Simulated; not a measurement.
Computed with an electronic-structure code, DFT PBE, scalar-relativistic, plane waves, PAW. All cells share a 420 eV cutoff and Γ-centred k meshes spaced at most about 0.3 Å⁻¹ (about 0.25 or finer for metals, 2π included). Collinear spin in cells that started with moments and kept them past the coarse steps, no spin elsewhere.

These are static total energies at zero pressure. All come from trial cells, and lower structures may exist.

Question: These unrelaxed guesses for WF5 are each relaxed within their symmetry. Order them by the energy at which they end, lowest first.
1.

Space group I4/mmm (No. 139). a = 4.949 Å, b = 4.949 Å, c = 6.578 Å, α = 90.00°, β = 90.00°, γ = 90.00°
```json
{"atom": "W", "site": "2b", "symmetry": "4/mmm", "x": "0.0000", "y": "0.0000", "z": "0.5000"}
{"atom": "F", "site": "8g", "symmetry": "2mm.", "x": "0.0000", "y": "0.5000", "z": "0.3722"}
{"atom": "F", "site": "2a", "symmetry": "4/mmm", "x": "0.0000", "y": "0.0000", "z": "0.0000"}
```

2.

Space group P6/mmm (No. 191). a = 4.272 Å, b = 4.272 Å, c = 5.764 Å, α = 90.00°, β = 90.00°, γ = 120.00°
```csv
atom,site,symmetry,x,y,z
W,1a,6/mmm,0.0000,0.0000,0.0000
F,2e,6mm,0.0000,0.0000,0.6806
F,3f,mmm,0.5000,0.0000,0.0000
```

3.

Space group I4/m (No. 87). a = 6.046 Å, b = 6.046 Å, c = 4.048 Å, α = 90.00°, β = 90.00°, γ = 90.00°
```json
{"atom": "W", "site": "2a", "symmetry": "4/m..", "x": "0.0000", "y": "0.0000", "z": "0.0000"}
{"atom": "F", "site": "8h", "symmetry": "m..", "x": "0.8995", "y": "0.2944", "z": "0.0000"}
{"atom": "F", "site": "2b", "symmetry": "4/m..", "x": "0.0000", "y": "0.0000", "z": "0.5000"}
```

Answer: 3 (ends in I4/m, 0 meV/atom), 2 (ends in P6/mmm, 0.53 eV/atom), 1 (ends in I4/mmm, 0.91 eV/atom).

Weakly bound directions are ill-defined at this level, which has no dispersion term (I4/m, P6/mmm, I4/mmm), and this can change margins and order among such cells. These runs have no spin–orbit coupling, which can matter for W. The magnetic state reached may not be the lowest. Cells relaxed within their symmetry can be saddle points. Some structure types and database cells were kept out of the candidates from the start, so a known form may be missing.

Run times: 3 of the runs behind this (PBE cell relaxation; inputs of 6 atoms) took 1.8 to 12 min of wall time each, on one thread of Intel Xeon 6975P-C (Granite Rapids). Launch command: `dft run input.yaml --threads 1 --pin off --max-ram 2560MiB --backend cpu --events-out ev --progress --plain --runs-dir out`. The hosts were shared, and the program was a development build.
